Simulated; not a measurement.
TiAs:

```
CELL_PARAMETERS angstrom
0.00000 2.88157 2.88157
2.88157 0.00000 2.88157
2.88157 2.88157 0.00000
ATOMIC_POSITIONS crystal
Ti 0.00000 0.00000 0.00000
As 0.75000 0.75000 0.75000
```

The cell was built by a generator and needn't be a form met in nature.

| Item | Value |
| --- | --- |
| Program | unnamed code |
| Task | relaxation of cell and atoms |
| Functional | r2SCAN |
| Potentials or basis | built-in PAW |
| Cutoff | 500 eV (not typed: the program's choice for these potentials) |
| k mesh | 8 × 8 × 8 |
| Occupations | fermi-dirac, width 0.05 eV |
| Spin | no spin polarisation |
| Hubbard terms | Ti d U = 5 eV |

At the start: volume 23.93 Å³/atom.

Task: Where does the relaxation end?

Result: It ends after 4 steps and the volume is 24.96 Å³/atom (+4.3 %); space group F-43m (No. 216, to 0.05 Å).

Step by step:
```
step  energy change (eV)  largest force (eV/Å)  volume (Å³)
   1              0.0000                0.0000        47.85
   2             -0.0194                0.0000        50.11
   3             -0.0197                0.0000        49.91
   4             -0.0203                0.0000        49.91
```

Final structure:
```
Ti As
1.0
     0.00000    2.92229    2.92229
     2.92229    0.00000    2.92229
     2.92229    2.92229    0.00000
Ti As
1 1
Direct
  0.00000 0.00000 0.00000
  0.75000 0.75000 0.75000
```

Caveat: the plane-wave basis is chosen anew once the cell has moved, so the energies of steps on either side of that aren't comparable; U without spin polarisation on a metal has little footing; the PAW data sets come from PBE, with cores solved anew for the run's functional, which leaves a small shift of forces and pressure; the U is typed as a test and isn't derived for this compound.

Time and hardware: the r2SCAN+U cell relaxation behind this (2 atoms in its input) took 16 s of wall time on 2 threads of Intel Xeon Platinum 8375C (Ice Lake), with a peak memory of 0.59 GiB. Launch command: `dft run input.yaml --threads 2 --pin off --max-ram 5632MiB --backend cpu --events-out ev --progress --plain --runs-dir out`. The host was shared with other jobs. The program was a development build.
